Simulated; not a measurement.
The calculation used DFT PBE, scalar-relativistic, plane waves, PAW. All cells share a 420 eV cutoff and Γ-centred k meshes spaced at most about 0.3 Å⁻¹ (about 0.25 or finer for metals, 2π included). No spin polarisation.

These are static total energies at zero pressure.

Two relaxed structures of GaS₅:

A. Space group P-3m1 (No. 164), trigonal, a = 7.860 Å, c = 5.388 Å. Ga is surrounded by 3 S at 2.29 Å; S on a site of symmetry 2/m is surrounded by 2 Ga at 2.29 Å; S on a site of symmetry m is surrounded by 2 S at 2.10 Å and 1 S at 2.88 Å; S on a site of symmetry -3m has 6 S at 2.88 Å.

B. Space group I-4 (No. 82), tetragonal, a = 6.852 Å, c = 5.098 Å. Ga is surrounded by 4 S at 2.42 Å; S on a site of symmetry 1 has 1 S at 2.39 Å, 1 Ga at 2.42 Å and 2 S at 2.60 Å; S on a site of symmetry -4 is surrounded by 4 S at 2.39 Å.

Question: Which is lower in energy, and by how much?

Answer: B is lower, by 78 meV/atom. A has space group P-3m1 (No. 164), 24.0 Å³/atom and no gap on its mesh; B has space group I-4 (No. 82), 19.9 Å³/atom and no gap. Counting S atoms around Ga (those within 1.25 times the shortest such distance or 1.15 times the sum of covalent radii), A has Ga 3 and B has Ga 4. A and B both hold S–S units of three or more atoms. Even the lower one lies +0.21 eV/atom against the reference forms of the elements (uncorrected), so neither is stable at this level. Both come from invented guesses.

Weakly bound directions are ill-defined at this level, which has no dispersion term (P-3m1), and this can change margins and order among such cells. In I-4 an odd number of electrons in the primitive cell allows no gap without spin; a larger cell or a magnetic state could open one. Cells relaxed within their symmetry can be saddle points.
